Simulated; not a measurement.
## Computed properties of Sc3AlN4 (ordering on wurtzite)

All numbers come from a plane-wave code. No spin polarisation and no zero-point or thermal motion; the cell was built from a prototype and may be hypothetical.

The cell is Sc3AlN4 as one 8-atom ordering (Imm2) on the wurtzite lattice (no longer in that coordination); cell and atoms were relaxed with r2SCAN. The symmetry is Imm2 (No. 44, orthorhombic); conventional cell a = 3.580 Å, b = 8.857 Å, c = 6.318 Å, 12.52 Å³ an atom. Al has 5 N at 1.94–2.21 Å; Sc has 5 N at 2.08–2.26 Å; N has 4 Sc at 2.08–2.22 Å and 1 Al at 2.21 Å; N has 1 Al at 1.94 Å and 4 Sc at 2.12–2.26 Å; Sc has 5 N at 2.12–2.26 Å; N has 2 Al at 2.04 Å and 3 Sc at 2.18–2.26 Å.

```
Al Sc N
1.0
     5.39245   -1.79002   -0.71584
     5.39245    1.79002   -0.71584
    -2.95999    0.00000    5.58146
Al Sc N
1 3 4
Direct
  0.03123 0.03123 0.37143
  0.28577 0.28577 0.95154
  0.53125 0.53125 0.85857
  0.77672 0.77672 0.44250
  0.78180 0.78180 0.11638
  0.03126 0.03126 0.67798
  0.28072 0.28072 0.61529
  0.53125 0.53125 0.21631
```

Relaxed lattice by functional, symmetry kept:

| functional | k mesh | a (Å) | b (Å) | c (Å) | volume (Å³/atom) |
| --- | --- | --- | --- | --- | --- |
| PBE | 8×8×4 | 3.595 | 8.902 | 6.344 | 12.69 |
| r2SCAN | 8×8×8 | 3.580 | 8.857 | 6.318 | 12.52 |

On this one geometry the levels give:

| level | k mesh | gap (eV) | kind | edges | least direct gap (eV) | rough cost |
| --- | --- | --- | --- | --- | --- | --- |
| PBE | 8×8×8 | 0.89 | indirect | Γ → X–F₀ (0.80) | 1.90 | 70 core-seconds |
| r2SCAN | 8×8×8 | 1.27 | indirect | Γ → (0.331, -1/3, 0.003) | 2.31 | 2.3 core-minutes |
| HSE06 | 4×4×4 | 2.01 | indirect | Γ → (0.331, -1/3, 0.003) | 3.13 | 9 core-minutes |
| PBE0 | 4×4×4 | 2.70 | indirect | Γ → X–F₀ (0.80) | 3.82 | 9 core-minutes |

PBE: smearing of 0.02 eV; the others have fixed occupations.
Wave cutoffs: 420 eV, 500 eV (r2SCAN).
Points off the special ones are mesh points or PBE's searched band edges, reused at the other levels.
Costs come from shared machines and give only the order; PBE's includes the band path. The runs had 4 threads of Arm Neoverse V1, with other jobs on the host.

With HSE06 the valence top lies at Γ and the conduction bottom at k = (0.331, -1/3, 0.003), 2.01 eV higher; the smallest vertical gap, at Γ, is 3.13 eV.

r2SCAN covers 34 % of the step from PBE to HSE06, while HSE06 needs about 4 times r2SCAN's rough cost (on a coarser mesh). All these functionals give a gap of the same kind, indirect.

Coordinates of k points refer to the reciprocal vectors of the primitive cell of the runs.
